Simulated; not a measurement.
# LaN (rocksalt) under strain

Rocksalt LaN, relaxed with r2SCAN in a plane-wave code. Space group Fm-3m (No. 225), cubic; conventional cell a = 5.306 Å, 18.67 Å³ an atom. La is surrounded by 6 N at 2.65 Å; N is surrounded by 6 La at 2.65 Å.

The axes x, y and z are those of this cell:
```
La N
1.0
     0.00000    2.65276    2.65276
     2.65276    0.00000    2.65276
     2.65276    2.65276    0.00000
La N
1 1
Direct
  0.00000 0.00000 0.00000
  0.50000 0.50000 0.50000
```

Unstrained: With HSE06 the gap is 0.787 eV and direct, at X. Meshes: HSE06 6×6×6. Strains are changes of length per length, and xy shears are angles. After each strain the atoms were relaxed again with r2SCAN within the symmetry that the strain leaves, so tilts or polar shifts that break it weren't tested; points keep the names that they have in the unstrained zone. Calculated for a static, non-magnetic cell.

Changes of the least gap in eV (an overlap counts as a negative gap):
```
                                                                    strain  volume change (%)  space group   HSE06
                                                  uniaxial +3.35 % along x               +3.4       I4/mmm  +0.010
                              xy shear, engineering strain (angle) -0.31 %                0.0         Immm  -0.001
epitaxial -1.13 % in the plane normal to [111], free normal strain +0.80 %               -1.5         R-3m  -0.093
```

Uniaxial +3.35 % along x, other directions held. HSE06: the gap goes from 0.787 to 0.797 eV (+0.010 eV).

Xy shear, engineering strain (angle) -0.31 %. HSE06: the gap goes from 0.787 to 0.786 eV (-0.001 eV).

Epitaxial -1.13 % in the plane normal to [111], free normal strain +0.80 %. HSE06: the gap goes from 0.787 to 0.694 eV (-0.093 eV).

The runs are scalar-relativistic, without spin-orbit coupling.

The meshes of the hybrids are coarse, so their gaps aren't converged to the digits shown.

Timing: 4 timed runs behind this (HSE06 single point; inputs of 2 atoms) took 36 to 56 s of wall time each, on 2 to 4 threads (processor not recorded). The program was a development build.
